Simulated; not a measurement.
Input

```yaml
crystal:
  lattice:
    - [14.0, 0.0, 0.0]
    - [0.0, 14.4, 0.0]
    - [0.0, 0.0, 14.8]
  atoms:
    - { symbol: Ge, position: [0.5, 0.5, 0.5], spin: 0.01 }
  symmetry: { detect: false, time_reversal: true }
hamiltonian:
  xc: rpbe
  pseudopotentials:
    kind: paw
    paw:
      Ge: "pseudopotentials/Ge.paw"
basis:
  ecutwfc: 420
  fft_grid_basis: typed
kpoints:
  mp_grid: { grid: [1, 1, 1], shift: [0, 0, 0] }
magnetization:
  spin_polarized: true
scf:
  occupations: { method: fermi_dirac, width: 0.01 }
output:
  write_density: true
  write_potential: true
  elf: true
  volumetric_format: npy
```

Output

```
Engine: dft, aarch64-unknown-linux-gnu
Pseudopotentials: kind: paw
Pseudopotential: Ge, paw, valence charge 14, recommended cutoff 420 eV (normal) 
Functional definition: RPBE
  parameter kappa = 0.804
  parameter beta = 0.06672455060314922
  exchange = rpbe_x(kappa = kappa, mu = beta*pi^2/3)
  correlation = pbe_c(beta = beta)
Crystal: 1 atoms, lattice volume = 2983.680 Å³
Basis set: ecut = 420 eV, 58327 PW (Γ)
Bands: 12, of which v1, the nominal top of the filled ones, is band 7 counted from 1 (6 counted from 0)
Symmetry: 1 space group operations
k-points: 1
Non-local potential: Ge, projectors of the file, l = 0: 2, l = 1: 2, l = 2: 3, l = 3: 1
PAW form: soft (Blöchl's): semilocal exchange-correlation on the pseudo side does not see the compensation charge
PAW frozen core: Ge, regenerated for the run's functional, and the local potential with it (the file was generated under x = pbe(κ = 0.804, μ = 0.2195149727645171), c = pbe(β = 0.06672455060314922))
PAW one-centre angular grid: Ge, 590 points (default); XC on 64 Gauss nodes
Initial density: superposition of atomic densities (neutral atoms: chi_scale 0, normalization atom)
Starting moments: Σ|m| = 0.01 μB on 1 of 1 site
Initial wavefunctions: pseudopotential atomic-orbital guess
Functional: x = rpbe, c = pbe(β = 0.06672455060314922)
iter 1 solved again at ethr=5.27e-6 eV; its pass at ethr=3.10e-3 eV (dr2=7.38e-4 eV) is discarded
SCF iter   1: F=—  HF=-4296.580347 eV  |F-HF|=—  |Δ(HF+E_count)|=         —  Δρ=3.10e-4 (↑2.36e-4 ↓3.10e-4)  dr2=8.22e-4  dr2_m=1.92e-3  M=0.182 μB ∫|m|=0.182 μB  β_m=1.00  ethr=5.27e-6  ⟨swp⟩=4.0  Hψ=216  notcnv=0
spin=Collinear: Resta preconditioning applied to the charge; magnetization (m = ρ↑ − ρ↓) channel mixes plain (no charge-response kernel on spin).
SCF iter   2: F=—  HF=-4296.691853 eV  |F-HF|=—  |Δ(HF+E_count)|=   1.12e-1  Δρ=2.76e-3 (↑2.75e-3 ↓2.76e-3)  dr2=1.34e-4  dr2_m=2.08e-1  M=2.000 μB ∫|m|=2.000 μB  β_m=1.00  ethr=5.27e-6  ⟨swp⟩=5.0  Hψ=61  notcnv=0
SCF iter   3: F=—  HF=-4297.346608 eV  |F-HF|=—  |Δ(HF+E_count)|=   6.55e-1  Δρ=2.64e-4 (↑2.64e-4 ↓2.14e-4)  dr2=3.94e-3  dr2_m=1.36e-3  M=2.000 μB ∫|m|=2.000 μB  β_m=1.00  ethr=9.59e-7  ⟨swp⟩=8.0  Hψ=125  notcnv=0
SCF iter   4: F=—  HF=-4297.346077 eV  |F-HF|=—  |Δ(HF+E_count)|=   5.32e-4  Δρ=1.26e-4 (↑1.26e-4 ↓6.23e-5)  dr2=3.17e-3  dr2_m=5.43e-5  M=2.000 μB ∫|m|=2.000 μB  β_m=1.00  ethr=9.59e-7  ⟨swp⟩=5.5  Hψ=72  notcnv=0
SCF iter   5: F=—  HF=-4297.346729 eV  |F-HF|=—  |Δ(HF+E_count)|=   6.53e-4  Δρ=3.23e-4 (↑3.23e-4 ↓7.48e-5)  dr2=9.91e-3  dr2_m=5.57e-4  M=2.000 μB ∫|m|=2.000 μB  β_m=1.00  ethr=9.59e-7  ⟨swp⟩=3.5  Hψ=56  notcnv=0  defer=2
SCF iter   6: F=—  HF=-4297.351741 eV  |F-HF|=—  |Δ(HF+E_count)|=   5.01e-3  Δρ=1.15e-3 (↑1.15e-3 ↓1.28e-4)  dr2=7.79e-2  dr2_m=7.66e-3  M=2.000 μB ∫|m|=2.000 μB  β_m=1.00  ethr=9.59e-7  ⟨swp⟩=4.0  Hψ=51  notcnv=0  defer=2
...
SCF iter  60: F=-4297.383922 eV  HF=-4297.383922 eV  |F-HF|=4.22e-10  |Δ(HF+E_count)|=  5.46e-12  Δρ=1.44e-7 (↑1.44e-7 ↓3.09e-8)  dr2=9.25e-10  dr2_m=1.60e-10  M=2.000 μB ∫|m|=2.007 μB  ethr=6.58e-12  ⟨swp⟩=1.0  Hψ=73  notcnv=0
SCF 1 converged in 60 iterations: F = -4297.383922 eV  dr2 = 9.25e-10
iteration 60: the least curvature of the free energy that was read at this close is 0.004 (0.447 in the run's own bands): near zero (its residual is 0.004), and the free energy falls along no way that was tried (none was if the reading's last walks met no value under 0.05)
WARN: The output density's exchange-correlation potential varies sharply where the density is thin. Do not read a vacuum level from v_tot or v_xc, or from such a field of the output density. On a cell that repeats whose density bears no net charge and no dipole along the vacuum's axis use v_es (v_loc + v_h of the components); under efield.dipole_correction with no amplitude use v_es + v_field, which holds any external_charges[].barrier, or the levels of the report's work_function block, which leave it out; under a non-zero efield.amplitude the vacuum is tilted and has no level; on a cell that repeats and bears such a dipole with no correction it is tilted too, and efield.dipole_correction with no amplitude gives each side of its ramp a level where efield: is served; in a cell that repeats whose density bears a net charge (total_charge, or a fill off its count) it is curved and has none; of a slab under crystal.periodic whose density bears no net charge use v_es, which has a level on each side, short of where the two are joined; of another it falls or rises all the way out and has none; of a slab beside external_charges read slab_vacuum_level instead, which it has where they leave it neutral. The grid or the basis barely resolves most such structure, and the values can differ between equally converged runs; as a rule a tighter scf.convergence.dr2_threshold does not remove it. Where the density itself ripples (under the LDA too) a higher basis.ecutwfc lessens it. The files hold the spikes' plane waves up to the density's cutoff. Files: v_tot_of_output_density and the like, and their columns of v_z.tsv (output.write_potential); v_xc_of_output_density and the like, and their columns of v_comp_z.tsv (output.write_potential_components). Measured: with its Gaussian average of σ = 0.25 Å subtracted twice, the exchange-correlation potential is over 0.1 eV at 8284 of the grid points where the equally averaged density (valence and model cores) is under 1e-3 e/Å³, and 3.12 eV at the most among them, at an averaged density of 1.3e-4 e/Å³. The input density's (outcome.potential() and, of a run that writes arrays, v_tot and v_xc) is over 0.1 eV, so measured, at 8276 points of its own thin density, 3.12 eV at the most. See output.write_potential in the manual, Limitations
SCF converged after 60 iterations
Magnetization: 2.0000 μB (8.0000 up, 6.0000 down)
Absolute magnetization: 2.0139 μB (∫|ρ↑−ρ↓|, with the PAW one-centre terms)
Spin contamination: 0.0025 ħ² per cell (⟨S²⟩ above its minimum at these occupations)
Per-site moments (μB) at R_I (Å): [(1.9999298772621221, 5.775)]
Free energy (F): -4297.383922 eV
Harris-Foulkes:  -4297.383922 eV  (|F-HF|=4.22e-10)
Internal energy: -4297.383918 eV  (E = F + TS)
E sigma→0 (E₀):  -4297.383920 eV
Entropy (-TS):   -0.000004 eV (-0.004 meV/atom)
Fermi energy:    -4.153272 eV
--- Per-component energies (eV) ---
  E_band       = -320.275953
  E_kinetic    = 107.615371
  E_local      = -4414.674272  (includes V_loc(G=0)·N_el)
  E_nonlocal   = 412.901314
  E_hartree    = 1967.995698
  E_xc         = -73.170669
  E_vxc        = -60.408916  (∫ρ·V_xc dr)
  E_paw        = -2019.968075  (= ΣΔE_a)
  E_vpaw       = -301.702675  (= ΣTr[D̂ρ^β])
  E_aug_tail   = 0.000318  (compensation charges beyond the density's cutoff)
  E_ewald      = -277.901696
  E_core_change = -0.181906  (= ΣΔE_core)
  E_smearing   = -0.000004  (= −TS)
  E_closure    = -0.000000  (closes the sum)
  Σ components = -4297.383922   (vs F -4297.383922, Δ=0.00e0)
--- Band table (eV) ---
  k-point 0 ↑: bands = ["-29.1345", "-29.0671", "-29.0671", "-28.8370", "-28.8370", "-11.9891", "-4.2696", "-4.2695", "-4.0439", "-0.5830", "0.3443", "0.3666"]
  k-point 0 ↓: bands = ["-29.0722", "-28.9610", "-28.9610", "-28.6401", "-28.6401", "-10.5307", "-3.3342", "-2.4336", "-2.4335", "-0.0242", "0.6266", "0.7422"]
```

Launched by

```sh
dft run input.yaml --threads 4 --pin off --max-ram 8192MiB --backend cpu --events-out ev --progress --plain --runs-dir out
```

On 4 threads of Arm Neoverse V1 (shared host) this took about 52 s of wall time and 200 s of CPU time, with 1.5 GiB at the peak.
